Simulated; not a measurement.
Strain and the gap of CdSiN2 (ordering on zincblende)

CdSiN2 as one 4-atom ordering (R3m) on the zincblende lattice, relaxed with r2SCAN in a PAW code. Space group R3m (No. 160), trigonal; conventional cell a = 3.128 Å, c = 17.175 Å, 12.13 Å³ an atom. Cd is surrounded by 4 N at 2.15–2.30 Å; Si is surrounded by 4 N at 1.62–1.92 Å; N is surrounded by 1 Si at 1.62 Å and 3 Cd at 2.15 Å; N is surrounded by 3 Si at 1.92 Å and 1 Cd at 2.30 Å.

The axes x, y and z are those of this cell:
```xyz
4
Lattice="1.5639 0.9029 5.7250 -1.5639 0.9029 5.7250 0.0000 -1.8058 5.7250" Properties=species:S:1:pos:R:3 pbc="T T T"
Cd    1.5639    0.9029    5.6684
Si    0.0000    0.0000    8.4555
N     0.0000    0.0000    6.8355
N     0.0000    0.0000   14.8219
```

Unstrained: The HSE06 gap is direct at Γ: 0.630 eV. Meshes: HSE06 6×6×6. Strains are changes of length per length, and xy shears are angles. After each strain the atoms were relaxed again with r2SCAN within the symmetry that the strain leaves, so tilts or polar shifts that break it weren't tested; points keep the names that they have in the unstrained zone. Note: simulated data, non-magnetic, for a generated structure that need not be the stable one.

Changes of the least gap in eV (an overlap counts as a negative gap):
```
                                                      strain  volume change (%)  space group   HSE06
                            isotropic +0.5 % on every length               +1.5          R3m  -0.060
                                     uniaxial -1.0 % along x               -1.0           Cm  -0.008
                 xy shear, engineering strain (angle) -1.0 %                0.0           P1  -0.020
epitaxial +2.0 % in the xy plane, free normal strain -0.92 %               +3.1          R3m  -0.019
```

Isotropic +0.5 % on every length. HSE06: the gap goes from 0.630 to 0.570 eV (-0.060 eV). For HSE06, dE_g/d ln V = -4.0 eV over this step.

Uniaxial -1.0 % along x, other directions held. HSE06: the gap goes from 0.630 to 0.622 eV (-0.008 eV).

Xy shear, engineering strain (angle) -1.0 %. HSE06: the gap goes from 0.630 to 0.610 eV (-0.020 eV).

Epitaxial +2.0 % in the xy plane, free normal strain -0.92 %. HSE06: the gap goes from 0.630 to 0.611 eV (-0.019 eV).

Spin-orbit coupling is left out.

Run times: 5 timed runs behind this (HSE06 single point; inputs of 4 atoms) took 55 to 95 s of wall time each (median 61 s), on 2 threads (processor not recorded). The program was a development build.
